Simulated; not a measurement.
## What a trial cell of VCu3O4 relaxes into

Theory: DFT PBE, scalar-relativistic, plane waves, PAW.

VCu3O4 was placed on the sites of a reported Tl3VS4 cell (I-43m, No. 217), with Cu in place of Tl, O in place of S, at a guessed volume.

Input of the last, converged step (default PAW datasets):

```yaml
crystal:
  lattice:
    - [-2.7765333142, 2.7765333142, 2.7765333142]
    - [2.7765333142, -2.7765333142, 2.7765333142]
    - [2.7765333142, 2.7765333142, -2.7765333142]
  atoms:
    - { symbol: V, position: [0.0, 0.0, 0.0] }
    - { symbol: Cu, position: [0.0, 0.5, 0.5] }
    - { symbol: Cu, position: [0.5, 0.0, 0.5] }
    - { symbol: Cu, position: [0.5, 0.5, 0.0] }
    - { symbol: O, position: [0.3658315567, 0.3658315567, 0.3658315567] }
    - { symbol: O, position: [0.6341684433, 0.0, 0.0] }
    - { symbol: O, position: [0.0, 0.0, 0.6341684433] }
    - { symbol: O, position: [0.0, 0.6341684433, 0.0] }
basis:
  ecutwfc: 420
kpoints:
  mp_grid: { grid: [10, 10, 10] }
hamiltonian:
  xc: pbe
scf:
  occupations: { method: gaussian, width: 0.1 }
output:
  forces: true
  stress: true
  eigenvalues: true
  write_density: true
  write_potential: true
  elf: true
  volumetric_format: npy
relax:
  adjacent_minimum: "off"
  f_tol: 0.01
  max_steps: 80
  cell: { stress_tol: 0.05 }
```

Launched as:

```bash
dft run input.yaml --threads 1 --pin off --max-ram 2560MiB --backend cpu --events-out ev --progress --plain --runs-dir out
```

It took 94 s on 1 thread of Arm Neoverse V1 (shared host), peak memory 0.47 GiB.

End of the output:

```
SCF converged after 8 iterations
Free energy (F): -25055.201768 eV
Harris-Foulkes:  -25055.201768 eV  (|F-HF|=1.09e-11)
Internal energy: -25055.200095 eV  (E = F + TS)
E sigma→0 (E₀):  -25055.200932 eV
Entropy (-TS):   -0.001672 eV (-0.209 meV/atom)
Fermi energy:    11.697650 eV
--- Per-component energies (eV) ---
  E_band       = -1463.114701
  E_kinetic    = 1931.140110
  E_local      = -16154.445441  (includes V_loc(G=0)·N_el)
  E_nonlocal   = 1367.967278
  E_hartree    = 7022.784588
  E_xc         = -684.547625
  E_vxc        = -875.656523  (∫ρ·V_xc dr)
  E_paw        = -6776.896343  (= ΣΔE_a)
  E_vpaw       = -1777.700145  (= ΣTr[D̂ρ^β])
  E_aug_tail   = 0.010847  (compensation charges beyond the density's cutoff)
  E_ewald      = -11761.213509
  E_smearing   = -0.001672  (= −TS)
  E_closure    = 0.000000  (closes the sum)
  Σ components = -25055.201768   (vs F -25055.201768, Δ=0.00e0)
--- Forces (eV/Å), atoms counted from 1 ---
  atom   1  V      0.00000000     0.00000000     0.00000000
  atom   2  Cu     0.00000000     0.00000000     0.00000000
  atom   3  Cu     0.00000000     0.00000000     0.00000000
  atom   4  Cu     0.00000000     0.00000000     0.00000000
  atom   5  O      0.00083571     0.00083571     0.00083571
  atom   6  O      0.00083571    -0.00083571    -0.00083571
  atom   7  O     -0.00083571    -0.00083571     0.00083571
  atom   8  O     -0.00083571     0.00083571    -0.00083571
  max |Σ_I F_I| component: 5.23e-17 eV/Å
--- Stress (GPa, compression-positive) ---
       -0.032906       0.000000       0.000000
        0.000000      -0.032906       0.000000
        0.000000       0.000000      -0.032906
  P = ⅓ Tr σ = -0.0329 GPa (-0.329 kbar)
--- Relaxed structure (2 steps of the walk, 2 accepted, 1 SCFs on fresh bases) ---
  F+E_penalty+E_count = -25055.20176793 eV   max|allowed force component| = 8.357e-4 eV/Å   (the final SCF, on the basis selected at the relaxed cell)
  cell:  # Å, volume = 85.5680 Å³
    - [-2.775985, 2.775985, 2.775985]
    - [2.775985, -2.775985, 2.775985]
    - [2.775985, 2.775985, -2.775985]
  atoms:
    - { symbol: V, position: [0.000000, 0.000000, 0.000000] }
    - { symbol: Cu, position: [0.000000, 0.500000, 0.500000] }
    - { symbol: Cu, position: [0.500000, 0.000000, 0.500000] }
    - { symbol: Cu, position: [0.500000, 0.500000, 0.000000] }
    - { symbol: O, position: [0.365900, 0.365900, 0.365900] }
    - { symbol: O, position: [0.634100, 0.0, 0.0] }
    - { symbol: O, position: [0.0, 0.0, 0.634100] }
    - { symbol: O, position: [0.0, 0.634100, 0.0] }
```

Absolute energies hang on the potentials; compare differences alone.

The result has space group I-43m (No. 217). Around V lie 4 O at 1.76 Å; Cu has 4 O at 2.27 Å, 4 O at 2.69 Å, 2 V at 2.78 Å and 4 Cu at 2.78 Å; O has 1 V at 1.76 Å.

Against the elements it lies at -0.92 eV/atom. Energies over the elements count from the elements' standard structures at the same level (O₂ as a molecule), with no empirical corrections.

For metals, differences of a few meV/atom aren't resolved.

Symmetry constrained the relaxation, so the result can be a saddle point.